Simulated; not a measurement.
In₂TeS: rattling a relaxed structure

It was reached by relaxing an invented guess, and it needn't be the stable form of this composition.

The calculation used DFT PBE, scalar-relativistic, plane waves, PAW. Cutoff 420 eV; k points 12×12×8 on the computed 4-atom cell (Γ-centred); Gaussian smearing, width 0.10 eV; no spin polarisation.

The cell below (4 atoms, space group P4/mmm (No. 123)) is relaxed within its symmetry.

```cif
data_structure
_symmetry_space_group_name_H-M 'P 1'
_symmetry_Int_Tables_number 1
_cell_length_a 4.2805
_cell_length_b 4.2805
_cell_length_c 5.9729
_cell_angle_alpha 90.000
_cell_angle_beta 90.000
_cell_angle_gamma 90.000
_cell_volume 109.44
loop_
_atom_site_label
_atom_site_type_symbol
_atom_site_fract_x
_atom_site_fract_y
_atom_site_fract_z
_atom_site_occupancy
In1 In 0.50000 0.50000 0.50000 1
In2 In 0.00000 0.00000 0.00000 1
Te1 Te 0.00000 0.00000 0.50000 1
S1 S 0.50000 0.50000 0.00000 1
```

For the test a repeat of it with 8 atoms (edges 4.28, 5.97, 8.56 Å) was strained at random (σ = 1.5 % a component), the atoms were moved at random (σ = 0.15 Å), and all was relaxed again on a coarse 6×4×4 mesh (in the run’s order of axes) with 0.20 eV smearing, with no symmetry imposed.

These runs have no spin–orbit coupling, which can matter for Te.

Problem. Does it come back?

Solution. It doesn't return. The energy falls by 26 meV/atom on that mesh, the volume changes by 4.0 %, and the end has space group Pma2 (No. 28) at a loose tolerance. Relaxed again on a 6×6×10 mesh with 0.10 eV smearing, the new structure lies 25 meV/atom below the first (mesh in the axes of the run's cell; the cell below is made exact in the group named). Space group Pmma (No. 51), orthorhombic, a = 8.393 Å, b = 4.232 Å, c = 6.406 Å. Around In on a site of symmetry mm2 lie 1 S at 2.58 Å and 4 Te at 3.02 Å; In on a site of symmetry 2/m has 4 S at 2.98 Å and 2 Te at 3.20 Å; Te has 6 In at 3.02–3.20 Å; around S lie 1 In at 2.58 Å and 4 In at 2.98 Å.

Space group Pmma (No. 51). a = 8.393 Å, b = 4.232 Å, c = 6.406 Å, α = 90.00°, β = 90.00°, γ = 90.00°
```json
{"atom": "In", "site": "2f", "symmetry": "mm2", "x": "0.2500", "y": "0.5000", "z": "0.0798"}
{"atom": "In", "site": "2c", "symmetry": ".2/m.", "x": "0.0000", "y": "0.0000", "z": "0.5000"}
{"atom": "Te", "site": "2a", "symmetry": ".2/m.", "x": "0.5000", "y": "0.0000", "z": "0.0000"}
{"atom": "S", "site": "2f", "symmetry": "mm2", "x": "0.2500", "y": "0.5000", "z": "0.4831"}
```

Wall time of the runs, where recorded: PBE single point (8 atoms), 10 s; PBE cell relaxation (3 runs, 4 to 8 atoms), 51 s to 7.6 min each. They ran on one thread of AMD EPYC 9R45 (Zen 5). Launch command: `dft run input.yaml --threads 1 --pin off --max-ram 2560MiB --backend cpu --events-out ev --progress --plain --runs-dir out`. Each time covers all that its run computed. The hosts were shared, so the times are rough. The program was a development build.
